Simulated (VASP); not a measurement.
Runs of VASP 6.6.1 on CsGeBr3. Symmetry: Pm-3m, No. 221, cubic system. The conventional cell has a = 5.436 Å, b = 5.436 Å, c = 5.436 Å, α = 90.00°, β = 90.00°, γ = 90.00°. Cs (site symmetry m-3m) is surrounded by 12 Br at 3.84 Å. Ge (site symmetry m-3m) has 6 Br at 2.72 Å as nearest neighbours. Around Br (site symmetry 4/mmm) lie 2 Ge at 2.72 Å. The cell comes from a database or a generator and needn't be the stable form of this composition.

```csv
task,cell,k mesh,cutoff (eV),mesh quality,gap on the mesh (eV),pressure (GPa),relaxed volume (Å³/atom)
single point,"Pm-3m, 32.13 Å³/atom",3 × 3 × 3,520,not flagged,3.57,0.0,-
relaxation of cell and atoms,relaxed,3 × 3 × 3,600,not flagged,3.57,0.0,32.17
relaxation of cell and atoms,relaxed,2 × 2 × 2,600,coarse,0.61,0.0,35.60
single point,"Pm-3m, 35.53 Å³/atom",2 × 2 × 2,520,coarse,(a),0.0,-
```

Alike in all rows: level PBEsol; potentials or basis VASP PAW PBE potentials, release 64 (Cs_sv, Ge_d, Br); no spin polarisation; smearing gaussian 0.02 eV.

Problem. Fill in the values left out.

Solution. (a) 0.60.

Caveats: some runs use coarse meshes; the PAW data sets were made with another functional, which shifts forces and pressure a little; spin-orbit coupling is left out, which moves the levels of the heavy elements; an odd mesh through Γ misses points on the zone boundary, where band edges often lie (some runs).

A k mesh can miss the band edges, and the runs leave out spin-orbit coupling on Br, Cs, Ge.

Wall times with 5 atoms in the input: PBEsol single point (2 runs), 19 to 24 s each; PBEsol cell relaxation (2 runs), 76 s to 2.9 min each. They ran on one MPI rank of Intel Xeon Platinum 8488C (Sapphire Rapids). Launch command: `mpirun -np 1 vasp_std > vasp.out`. The times give a sense of scale, and aren't a controlled comparison. The hosts were shared with other jobs, which can slow a run.
